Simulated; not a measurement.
Phonon dispersion of MoWS4

Method: DFT PBE, scalar-relativistic, plane waves, PAW. Cutoff 420 eV, 12×12×2 k-points (Γ-centred), fixed occupations. No spin polarisation. Phonons by linear response, acoustic sum rule imposed.

Relaxed structure:
```xyz
6
Lattice="3.1865 0.0000 0.0000 -1.5933 2.7596 0.0000 0.0000 0.0000 14.7924" Properties=species:S:1:pos:R:3 pbc="T T T"
Mo    0.0000    1.8397    0.0000
W     1.5933    0.9199    7.3962
S     0.0000    1.8397    5.8246
S     1.5933    0.9199   13.2302
S     0.0000    1.8397    8.9678
S     1.5933    0.9199    1.5622
```

The cell was found from a structure generator's guess, not taken from experiment. Spin–orbit coupling is left out, which matters for heavy elements. The q mesh is coarse, so values between its points are rough. Modes under 40 cm⁻¹ are poorly fixed. No dispersion correction is applied, so modes and constants that involve weak contacts between layers, chains or molecules come out too soft.

Force constants from linear response on a 3×3×1 q mesh.

Question: Is the structure dynamically stable on the q mesh?

Answer: Yes, on this mesh: no mode is imaginary.

Question: Give the frequencies (cm⁻¹) at the zone-boundary points of high symmetry (interpolated where a point lies off the q mesh).

Answer:
```csv
point,q,frequencies
M,0.500 0.000 0.000,131 138 157 165 172 227 299 314 319 330 333 344 353 358 359 376 391 394
K,0.333 0.333 0.000,140 145 178 179 181 230 310 325 327 327 341 344 346 350 360 367 382 382
A,0.000 0.000 0.500,≈0 ≈0 ≈0 ≈0 5 7 276 276 287 287 344 344 373 373 397 407 426 458
L,0.500 0.000 0.500,131 138 157 165 172 227 299 314 319 330 333 344 353 358 359 376 391 394
H,0.333 0.333 0.500,140 145 178 179 181 230 310 325 327 327 341 344 346 350 360 367 382 382
```

Time and hardware: the PBE phonon run behind this took 14 min (wall time) on one thread of Intel Xeon 6975P-C (Granite Rapids), with a peak memory of 1.8 GiB. Command: `dft run input.yaml --threads 1 --pin off --max-ram 2560MiB --backend cpu --events-out ev --progress --plain --runs-dir out`. The host was shared with other jobs. The program was a development build.
